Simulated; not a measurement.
Two states of CsEuP$_{2}$

```
Eu Cs P
1.0
     3.78933   -0.06992   -0.06716
    -1.95522    3.31573    0.14422
    -2.03725    1.36139    7.31212
Eu Cs P
1 1 2
Direct
  0.50962 0.53169 0.50535
  0.01285 0.00744 0.00142
  0.22246 0.79372 0.67293
  0.82907 0.21957 0.35202
```

The numbers come from plane-wave PAW DFT: PBE, with U_eff = 6.83 eV on Eu f (all-electron-ortho-atomic projectors), 420 eV, 6×6×3 Γ-centred k points, fermi-dirac occupations (width 0.0196 eV). Nothing was relaxed.

State A: no moments (no spin polarisation). State B: Eu1 up (collinear spin).

Q: Compare the two self-consistent states.

A: State B is lower by 1550.8 meV an atom at zero smearing.

```json
{"state": "A", "free energy (meV/atom)": "1550.7", "largest moment in a small sphere (μB)": "0.00", "net moment (μB/cell)": "0.00", "gap on mesh (eV)": "metal", "pressure (GPa)": "28.5", "largest force (eV/Å)": "4.24"}
{"state": "B", "free energy (meV/atom)": "0.0", "largest moment in a small sphere (μB)": "6.36", "net moment (μB/cell)": "6.62", "gap on mesh (eV)": "metal", "pressure (GPa)": "29.0", "largest force (eV/Å)": "3.86"}
```

Origin: a cell with some sites substituted, so it need not be a known compound. Caveats: the k mesh is coarse if the cell is a metal; atoms or cell far from equilibrium; open f shell without moments.

Time and hardware: of two timed runs behind this (inputs of 4 atoms), the shorter needed 94 s of wall time and the longer 2.7 min, on one thread (processor not recorded). The program was a development build.
